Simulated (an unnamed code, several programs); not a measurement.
Ca2Si in the antifluorite structure, relaxed with r2SCAN in the unnamed code (plane waves, PAW): space group Fm-3m (No. 225), cubic; a = 7.159 Å in the conventional setting, 30.58 Å³ an atom. Si has 8 Ca at 3.10 Å; Ca has 4 Si at 3.10 Å. The cell was then scaled with its shape and fractional coordinates held. Simulation only: spin-unpolarised, and no claim that this is the phase found in nature.

```tsv
V (Å³/atom)	E (meV/atom)
28.746	14.95
30.581	0.00
31.499	3.17
32.416	12.15
```

Q: Pass a cubic E = c₀ + c₁u + c₂u² + c₃u³, with u = V − 30.810 Å³, through these points.

A: c₀ = 0.19, c₁ = +1.744, c₂ = 3.882, c₃ = -0.2068 (meV and Å³).

Q: Where is the minimum, and what bulk modulus follows?

A: dE/du = 0 at u = -0.221, so V₀ = 30.59 Å³. B = V₀ d²E/dV² = 30.59 × (2c₂ + 6c₃u) = 30.59 × 8.038 = 246 meV/Å³, and 1 meV/Å³ is 0.16022 GPa: 39 GPa. A third-order Birch-Murnaghan fit to all five points gives 30.59 Å³ and 39 GPa.

Q: Predict the energy and the pressure at the withheld volume, 29.664 Å³.

A: With u = -1.146: E ≈ 3.60 meV and P = −dE/dV ≈ +1.28 GPa. The run gives 3.58 meV and, from its stress, +1.27 GPa.

Time and hardware: 5 of the runs behind this (r2SCAN single point; inputs of 3 atoms) needed 4 to 4.3 s of wall time each (median 4.2 s), on 2 threads of Arm Neoverse N1. The hosts were shared, and the unnamed code was a development build.
